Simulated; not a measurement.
# Hf/ZnO/Hf: conductance against the thickness of the layer

How fast does the current through Hf/ZnO/Hf fall with each added layer? Both electrodes are Hf hcp(0001); the barrier is ZnO wurtzite(0001) (whole bilayers). In the first transport cell, after relaxation, the nearest pair of electrode and barrier is Hf–O at 2.06 Å, along the normal, at the lower face and Hf–Zn at 2.97 Å, at a slant, at the upper one. All share a net of side 3.29 Å, which strains the lower electrode by +2.8 % and the barrier by +0.0 %, against typed lattice constants near PBE's. The first steps treat the bulk electrodes alone.

Main program and level: unnamed code; PBE DFT, plane waves, PAW files, in the first sound run; inputs show where later runs differ.

Report form: the programs' logs are mostly left out.

### Step 1. The starting structure

Symmetry: P6_3/mmc, No. 194, hexagonal system. Conventional cell: a = 3.290 Å, b = 3.290 Å, c = 4.951 Å, α = 90.00°, β = 90.00°, γ = 120.00°. Hf has 12 Hf at 3.12 to 3.29 Å nearest.

Structure file:

```cif
data_structure
_symmetry_space_group_name_H-M 'P 1'
_symmetry_Int_Tables_number 1
_cell_length_a 3.2900
_cell_length_b 3.2900
_cell_length_c 4.9506
_cell_angle_alpha 90.000
_cell_angle_beta 90.000
_cell_angle_gamma 120.000
_cell_volume 46.41
loop_
_atom_site_label
_atom_site_type_symbol
_atom_site_fract_x
_atom_site_fract_y
_atom_site_fract_z
_atom_site_occupancy
Hf1 Hf 0.00000 0.00000 0.00000 1
Hf2 Hf 0.33333 0.66667 0.50000 1
```

### Step 2. The strained electrode

The electrode is held to the junction's net and relaxed along the normal; its spacing is used for the ideal lead layers.

Input file input.yaml:

```yaml
crystal:
  lattice:
    - [3.29, 0.0, 0.0]
    - [-1.645, 2.8492235785, 0.0]
    - [0.0, 0.0, 4.950578125]
  atoms:
    - { symbol: Hf, position: [0.0, 0.0, 0.0] }
    - { symbol: Hf, position: [0.3333333333, 0.6666666667, 0.5] }
kpoints:
  mp_grid: { grid: [12, 12, 6] }
scf:
  occupations: { method: fermi_dirac, width: 0.1 }
  max_iter: 150
hamiltonian:
  xc: pbe
relax:
  f_tol: 0.01
  max_steps: 40
  cell: { fix: [a, b, angles] }
```

Run with:

```bash
$ dft run input.yaml --threads 4 --pin off --max-ram 10240MiB --backend cpu --events-out ev --progress --plain --runs-dir out
```

It took 5.6 s on 4 threads of Arm Neoverse V1, shared host; peak memory 0.41 GiB.

Step by step:

| step | energy less that of the first step (eV) | largest force component (eV/Å) | pressure (GPa) | volume (Å³) |
| --- | --- | --- | --- | --- |
| 1 | 0.0000 | 0.0000 | -2.65 | 46.41 |
| 2 | -0.0003 | 0.0000 | -3.77 | 46.92 |
| 3 | -0.0010 | 0.0000 | -3.30 | 46.70 |
| 4* | -0.0011 | 0.0000 | -3.30 | 46.70 |

Relaxation steps marked * repeat the geometry before them on a plane-wave basis chosen anew for their cell, so energy and pressure can jump there.

The run keeps the 24 symmetry operations that it works with, so distortions that break them were not tested.

| conventional cell, symmetrised | before | after | change |
| --- | --- | --- | --- |
| a (Å) | 3.290 | 3.290 | +0.0 % |
| b (Å) | 3.290 | 3.290 | +0.0 % |
| c (Å) | 4.951 | 4.982 | +0.6 % |
| volume (Å³/atom) | 23.20 | 23.35 | +0.6 % |

Final coordinates:

```xyz
2
Lattice="3.2900 0.0000 0.0000 -1.6450 2.8492 0.0000 0.0000 0.0000 4.9820" Properties=species:S:1:pos:R:3 pbc="T T T"
Hf    0.0000    0.0000    0.0000
Hf    0.0000    1.8995    2.4910
```

This step gave:

```yaml
free_energy: -31442.7118 eV
fermi_energy: 18.99 eV
pressure: -3.303 GPa
```

The cell grew by 0.6 % in volume.

### Step 3. Relaxing the interfaces

System of this step: Hf/ZnO/Hf. The cell holds 16 atoms: 8 Hf, 4 O and 4 Zn. Its edges and angles: a = 3.290 Å, b = 3.290 Å, c = 44.246 Å, α = 90.0°, β = 90.0°, γ = 120.0°. Vacuum lies along c.

Tunnelling depends exponentially on distance, so the interfaces are relaxed first. A short slab in vacuum serves: only the barrier and the layers next to it are taken over, and later cells can add or drop layers in the barrier's middle. The dipole correction removes the field that unlike faces would set up across the vacuum.

Input file input.yaml:

```yaml
crystal:
  lattice:
    - [3.29, 0.0, 0.0]
    - [-1.645, 2.8492235785, 0.0]
    - [0.0, 0.0, 44.2455773567]
  atoms:
    - { symbol: Hf, position: [0.33333333, 0.66666667, 0.1808090317] }
    - { symbol: Hf, position: [0.0, 0.0, 0.2367533591] }
    - { symbol: Hf, position: [0.33333333, 0.66666667, 0.2926976864] }
    - { symbol: Hf, position: [0.0, 0.0, 0.3486420137] }
    - { symbol: O, position: [0.0, 0.0, 0.404240791] }
    - { symbol: Zn, position: [0.33333333, 0.66666667, 0.418615109] }
    - { symbol: O, position: [0.33333333, 0.66666667, 0.4641337827] }
    - { symbol: Zn, position: [0.0, 0.0, 0.4785081007] }
    - { symbol: O, position: [0.0, 0.0, 0.5240267745] }
    - { symbol: Zn, position: [0.33333333, 0.66666667, 0.5384010925] }
    - { symbol: O, position: [0.33333333, 0.66666667, 0.5839197662] }
    - { symbol: Zn, position: [0.0, 0.0, 0.5982940843] }
    - { symbol: Hf, position: [0.33333333, 0.66666667, 0.6513579863] }
    - { symbol: Hf, position: [0.66666667, 0.33333333, 0.7073023136] }
    - { symbol: Hf, position: [0.33333333, 0.66666667, 0.7632466409] }
    - { symbol: Hf, position: [0.66666667, 0.33333333, 0.8191909683] }
kpoints:
  mp_grid: { grid: [8, 8, 1] }
scf:
  occupations: { method: fermi_dirac, width: 0.1 }
  max_iter: 150
hamiltonian:
  xc: pbe
efield:
  axis: 3
  dipole_correction: true
relax:
  f_tol: 0.04
  max_steps: 60
output:
  forces: true
```

Elapsed: 2.6 min, on 4 threads; peak memory 1.8 GiB.

The steps of the relaxation:

| step | energy less that of the first step (eV) | largest force component (eV/Å) |
| --- | --- | --- |
| 1 | 0.0000 | 1.4693 |
| 2 | -0.4975 | 0.7057 |
| 3 | -0.6072 | 0.4169 |
| 4 | -0.5541 | 1.3367 |
| 5 | -0.6427 | 0.0614 |
| 6 | -0.6437 | 0.0238 |

Relaxation step 4 was tried and not accepted.

Forces are held to the 6 operations that the run works with; a distortion that breaks them can't arise in this run.

The atoms that moved most (Å):

| atom | dx | dy | dz | length |
| --- | --- | --- | --- | --- |
| Hf1 | 0.000 | 0.000 | 0.266 | 0.266 |
| Hf4 | 0.000 | 0.000 | 0.244 | 0.244 |
| Hf3 | 0.000 | 0.000 | 0.214 | 0.214 |
| O7 | 0.000 | 0.000 | -0.154 | 0.154 |
| O5 | 0.000 | 0.000 | -0.154 | 0.154 |
| Hf2 | 0.000 | 0.000 | 0.140 | 0.140 |
| O9 | 0.000 | 0.000 | -0.122 | 0.122 |
| Hf16 | 0.000 | 0.000 | -0.109 | 0.109 |

Numbers from this step:

| Quantity | Value |
| --- | --- |
| free energy | -141316.2130 eV |
| Fermi energy | 9.339 eV |

The largest force component on a free atom ends at 0.024 eV/Å. At one or more of this run's solves the program warned of density in the dipole ramp over its bound, where dipole, forces and levels can be off.

### Step 4. The open system: T(E)

This step: PBE DFT, plane waves, PAW files; ballistic transmission by layer matching between semi-infinite leads.

System of this step: Hf/ZnO/Hf. The cell holds 30 atoms: 22 Hf, 4 O and 4 Zn. Cell: a = 3.290 Å, b = 3.290 Å, c = 76.871 Å, α = 90.0°, β = 90.0°, γ = 120.0°. Regions: left electrode, 11 atoms (11 Hf); barrier, 8 atoms (4 O and 4 Zn); right electrode, 11 atoms (11 Hf). Vacuum lies along c.

The relaxed core is set between ideal electrode layers (this cell holds 8 atomic planes between the electrodes; where that differs from the relaxed slab, whole periods were copied in or cut out without a new relaxation), which the solver continues as semi-infinite leads. A wide energy window on a coarse mesh (12×12) shows where the Fermi level lies against the barrier's bands; the projected density of states shows how far the metals' states reach in.

Input file input.yaml:

```yaml
crystal:
  lattice:
    - [3.29, 0.0, 0.0]
    - [-1.645, 2.8492235785, 0.0]
    - [0.0, 0.0, 76.8710791452]
  atoms:
    - { symbol: Hf, position: [0.0, 0.0, 0.091061555] }
    - { symbol: Hf, position: [0.33333333, 0.66666667, 0.1234665426] }
    - { symbol: Hf, position: [0.0, 0.0, 0.1558715302] }
    - { symbol: Hf, position: [0.33333333, 0.66666667, 0.1882765179] }
    - { symbol: Hf, position: [0.0, 0.0, 0.2206815055] }
    - { symbol: Hf, position: [0.33333333, 0.66666667, 0.2530864931] }
    - { symbol: Hf, position: [0.0, 0.0, 0.2854914808] }
    - { symbol: Hf, position: [0.33333333, 0.66666667, 0.3178964684] }
[... 18 atom lines left out ...]
    - { symbol: Hf, position: [0.66666667, 0.33333333, 0.8117234821] }
    - { symbol: Hf, position: [0.33333333, 0.66666667, 0.8441284698] }
    - { symbol: Hf, position: [0.66666667, 0.33333333, 0.8765334574] }
    - { symbol: Hf, position: [0.33333333, 0.66666667, 0.908938445] }
kpoints:
  mp_grid: { grid: [12, 12, 1] }
scf:
  occupations: { method: fermi_dirac, width: 0.1 }
  max_iter: 150
hamiltonian:
  xc: pbe
output:
  transmission:
    kmesh: [12, 12]
    e_range: [-2.5, 2.5]
    de: 0.1
    leads: [[4, 6], [24, 26]]
  dos: { projected: true, e_range: [-6, 5], de: 0.05 }
  write_potential: true
  write_density: true
  volumetric_format: npy
  elf: true
```

Run time: 12 min. Hardware: 4 threads; peak memory 8.4 GiB.

This step gave:

- free energy: -361415.0501 eV
- Fermi energy: 14.11 eV
- level to which the leads are filled: 0 eV from the Fermi level
- transmission at the Fermi level (a spin, zone mean): 0.01442
- channels of the lower lead: 0.7778
- channels of the upper lead: 0.7778
- potential step in the lower lead: 27.7 meV
- potential step in the upper lead: 27.8 meV

One spin. Transmission, zone mean against energy, zero at the Fermi level:

| energy (eV) | transmission, zone mean |
| --- | --- |
| -2.50 | 0.0545 |
| -2.30 | 0.00518 |
| -2.00 | 1.5e-4 |
| -1.80 | 2.1e-5 |
| -1.50 | 1.1e-4 |
| -1.30 | 2.4e-4 |
| -1.10 | 1.2e-4 |
| -0.80 | 2.3e-4 |
| -0.60 | 4.5e-4 |
| -0.40 | 5.8e-4 |
| -0.10 | 0.00959 |
| 0.00 | 0.0144 |
| 0.10 | 0.0144 |
| 0.20 | 0.0172 |
| 0.40 | 0.0135 |
| 0.60 | 0.00140 |
| 0.80 | 0.00663 |
| 1.00 | 0.0966 |
| 1.10 | 0.0608 |
| 1.30 | 0.143 |
| 1.50 | 0.0558 |
| 1.80 | 0.0314 |
| 2.00 | 0.00842 |
| 2.30 | 0.0115 |
| 2.50 | 0.00773 |

One spin. Open channels, zone mean against energy, zero at the Fermi level:

| energy (eV) | lower lead | upper lead |
| --- | --- | --- |
| -2.50 | 0.917 | 0.917 |
| -2.30 | 0.625 | 0.625 |
| -2.20 | 0.583 | 0.583 |
| -2.00 | 0.493 | 0.493 |
| -1.80 | 0.396 | 0.396 |
| -1.60 | 0.618 | 0.618 |
| -1.50 | 0.799 | 0.799 |
| -1.30 | 1.06 | 1.06 |
| -1.10 | 1.35 | 1.35 |
| -0.90 | 1.58 | 1.58 |
| -0.80 | 1.5 | 1.5 |
| -0.60 | 0.958 | 0.958 |
| -0.40 | 0.417 | 0.417 |
| -0.30 | 0.5 | 0.5 |
| -0.10 | 0.569 | 0.569 |
| 0.00 | 0.778 | 0.778 |
| 0.10 | 0.653 | 0.653 |
| 0.30 | 0.917 | 0.917 |
| 0.40 | 0.792 | 0.792 |
| 0.60 | 1.53 | 1.53 |
| 0.80 | 1.31 | 1.31 |
| 0.90 | 1.51 | 1.51 |
| 1.10 | 1.06 | 1.06 |
| 1.30 | 1.23 | 1.23 |
| 1.50 | 1.15 | 1.15 |
| 1.60 | 1.23 | 1.23 |
| 1.80 | 0.979 | 0.979 |
| 2.00 | 1.10 | 1.10 |
| 2.20 | 1.03 | 1.03 |
| 2.30 | 1.05 | 1.05 |
| 2.50 | 1.09 | 1.09 |

Transmission over k1 and k2. At 0.0000 eV from the Fermi level; zeros and values more than six decades under the largest are shown at that floor.

log10 of the mean of each cell; the least values stand at a floor. Values, 12 rows by 12 columns:
```
-6.5 -6.5 -6.5 -6.5 -6.5 -6.5 -6.5 -6.5 -4.5 -4.7 -4.7 -4.5
-4.5 -6.5 -6.5 -6.5 -6.5 -6.5 -6.5 -6.5 -4.5 -4.7 -5.4 -4.7
-4.1 -6.5 -6.5 -6.5 -6.5 -6.5 -6.5 -6.5 -6.5 -4.1 -4.7 -4.7
-4.5 -6.5 -6.5 -6.5 -2.6 -1.2 -2.6 -6.5 -6.5 -6.5 -4.5 -4.5
-6.5 -6.5 -6.5 -6.5 -1.2 -0.5 -0.5 -1.2 -6.5 -6.5 -6.5 -6.5
-6.5 -6.5 -6.5 -6.5 -2.6 -0.5 -6.5 -0.5 -2.6 -6.5 -6.5 -6.5
-6.5 -6.5 -6.5 -6.5 -6.5 -1.2 -0.5 -0.5 -1.2 -6.5 -6.5 -6.5
-4.5 -4.5 -4.5 -6.5 -6.5 -6.5 -2.6 -1.2 -2.6 -6.5 -6.5 -6.5
-4.1 -4.7 -4.7 -4.1 -6.5 -6.5 -6.5 -6.5 -6.5 -6.5 -6.5 -6.5
-4.5 -4.7 -5.4 -4.7 -4.5 -6.5 -6.5 -6.5 -6.5 -6.5 -6.5 -6.5
-6.5 -4.5 -4.7 -4.7 -4.5 -6.5 -6.5 -6.5 -6.5 -6.5 -6.5 -6.5
-6.5 -6.5 -4.5 -4.1 -4.5 -6.5 -6.5 -6.5 -4.5 -4.1 -4.5 -6.5
```
Columns: k1 (b1) from -0.5 to 0.417; rows upwards: k2 (b2) from -0.5 to 0.417.

Open channels of the lower lead over k1 and k2. At 0.0000 eV from the Fermi level.

Values, 12 rows by 12 columns:
```
0.00 0.00 0.00 0.00 0.00 0.00 0.00 0.00 2.00 2.00 2.00 2.00
2.00 0.00 0.00 0.00 0.00 0.00 0.00 0.00 2.00 2.00 2.00 2.00
2.00 0.00 0.00 0.00 0.00 0.00 0.00 0.00 0.00 2.00 2.00 2.00
2.00 0.00 0.00 0.00 2.00 2.00 2.00 0.00 0.00 0.00 2.00 2.00
0.00 0.00 0.00 0.00 2.00 2.00 2.00 2.00 0.00 0.00 0.00 0.00
0.00 0.00 0.00 0.00 2.00 2.00 0.00 2.00 2.00 0.00 0.00 0.00
0.00 0.00 0.00 0.00 0.00 2.00 2.00 2.00 2.00 0.00 0.00 0.00
2.00 2.00 2.00 0.00 0.00 0.00 2.00 2.00 2.00 0.00 0.00 0.00
2.00 2.00 2.00 2.00 0.00 0.00 0.00 0.00 0.00 0.00 0.00 0.00
2.00 2.00 2.00 2.00 2.00 0.00 0.00 0.00 0.00 0.00 0.00 0.00
0.00 2.00 2.00 2.00 2.00 0.00 0.00 0.00 0.00 0.00 0.00 0.00
0.00 0.00 2.00 2.00 2.00 0.00 0.00 0.00 2.00 2.00 2.00 0.00
```
Columns: k1 (b1) from -0.5 to 0.417; rows upwards: k2 (b2) from -0.5 to 0.417.

Projected DOS an atom over height of the atomic layer and energy from the Fermi level. Layers: Hf Hf Hf Hf Hf Hf Hf Hf Hf Hf Hf O Zn O Zn O Zn O Zn Hf Hf Hf Hf Hf Hf Hf Hf Hf Hf Hf; projections on atoms miss part of the total, and the computed bands can run out at the top of the range; a column is the mean of 2 neighbouring layers, the last of those left over.

Ten even steps from '_' (0.0 states/eV) to '@' (3.4 states/eV), each cell a mean:
```
..::::::::..________::::::::..
............________..........
............______............
--..........______..........--
::..........______..........::
--..........______::::......--
::--------..______..--------::
========++--______::++========
==========::______::==========
==--------::________--------==
--..........______::::......--
--==--====..______::========--
----------..______::----------
..::::::::__________::::::::..
::::::::::..__..::..::::::::::
::::::::::....--::..::........
..::::::::..::--::..::::::::..
............::................
__________..::....____________
__________::....::..__________
__________::..::....__________
__________....::@@%%__________
```
Columns: height of the atomic layer (Å) from 8.25 to 68.6 (not evenly spaced); rows upwards: energy from the Fermi level (eV) from -6 to 5.05.

Valence density in the ca plane at fractional y = 0.667, with atoms of Hf and Zn and O within 0.2 Å of it. It is the smooth field of the valence electrons, not physical close to the nuclei.

Ten steps, logarithmic in the rise over the least value, from '0' (0 e/Å³) to '9' (29 e/Å³), each cell a mean:
```
12221000000000122100111000000111000111000000
12221000000000122100111000000111000111000000
11210001111000121100011100000110000111000001
01110012443100111000012221112210000012210122
00000025886310000000025752245531000136631245
00000137998410000000037973256641000159952366
00000126997310000000026862246531000148842356
01100014664200010000013431124320000124421234
11110001221100111000011110011110000111100011
```
Columns run along c (16.0 Å, from fractional 0.34 to 0.55 of the cell), rows up along a (3.3 Å). Atoms in or near the plane, at fractional coordinates: Hf at (0.38, 0.33), Zn at (0.45, 0.33), O at (0.48, 0.33), Zn at (0.52, 0.33), O at (0.55, 0.33).

Electrostatic potential energy in the ca plane at fractional y = 0.667, with atoms of Hf and Zn and O within 0.2 Å of it. With pseudopotentials it is smooth inside the atoms' cores, unlike the true potential.

Values in eV, 5 rows by 16 columns, each cell a mean:
```
 16   8  13  16  16  17  12  11  15  13  13   1   9  14  13  13
 15  12  15  15  11  16  14  13  11   5  12   6  11   9   6  13
 -1   0  16   3 -17   5  -8  15  -5 -22   7  14  14 -11 -20  11
 -9  -6  16  -1 -23  -1 -18  15  -9 -24   5  16  14 -15 -22  10
 13  11  15  12   2  14  11  14   5  -6  11  10  12   2  -4  12
```
Columns run along c (16.0 Å, from fractional 0.47 to 0.68 of the cell; values clipped at the 3rd and 97th percentile), rows up along a (3.3 Å). Atoms in or near the plane, at fractional coordinates: O at (0.48, 0.33), Zn at (0.52, 0.33), O at (0.55, 0.33), Hf at (0.59, 0.33), Hf at (0.65, 0.33).

ELF in the ca plane at fractional y = 0.667, with atoms of Hf and Zn and O within 0.2 Å of it. It is the smooth field of the valence electrons, not physical close to the nuclei.

Values, 5 rows by 16 columns, each cell a mean:
```
0.08 0.14 0.16 0.48 0.20 0.06 0.12 0.24 0.39 0.28 0.32 0.25 0.22 0.36 0.30 0.29
0.27 0.23 0.12 0.30 0.15 0.19 0.29 0.21 0.26 0.25 0.27 0.20 0.23 0.24 0.24 0.26
0.64 0.66 0.09 0.12 0.07 0.48 0.72 0.23 0.39 0.73 0.35 0.52 0.41 0.50 0.67 0.34
0.63 0.67 0.10 0.12 0.03 0.50 0.66 0.25 0.46 0.80 0.40 0.68 0.48 0.59 0.75 0.39
0.46 0.40 0.09 0.19 0.13 0.32 0.51 0.20 0.24 0.40 0.27 0.24 0.27 0.28 0.36 0.27
```
Columns run along c (16.0 Å, from fractional 0.47 to 0.68 of the cell), rows up along a (3.3 Å). Atoms in or near the plane, at fractional coordinates: O at (0.48, 0.33), Zn at (0.52, 0.33), O at (0.55, 0.33), Hf at (0.59, 0.33), Hf at (0.65, 0.33).

At the Fermi level the transmission is 0.014, as a zone mean for one spin on this coarse mesh. At the Fermi level the layers of this cell's barrier hold from 0.0077 to 0.12 states an eV and atom. In the worse lead the potential repeats within 28 meV, which the program flags as too much for a lead, so G carries that doubt.

(Part 1 of 3 ends here.)

[Logs are printed without paths, hosts, clocks, repeated set-up lines and the standing remarks that a program may print on its own settings, such as how far it seeks lower states.]

[Hosts, paths, dates, database ids (printed as entryN), source tags and the programs' standing remarks are cut or masked in the printed files.]
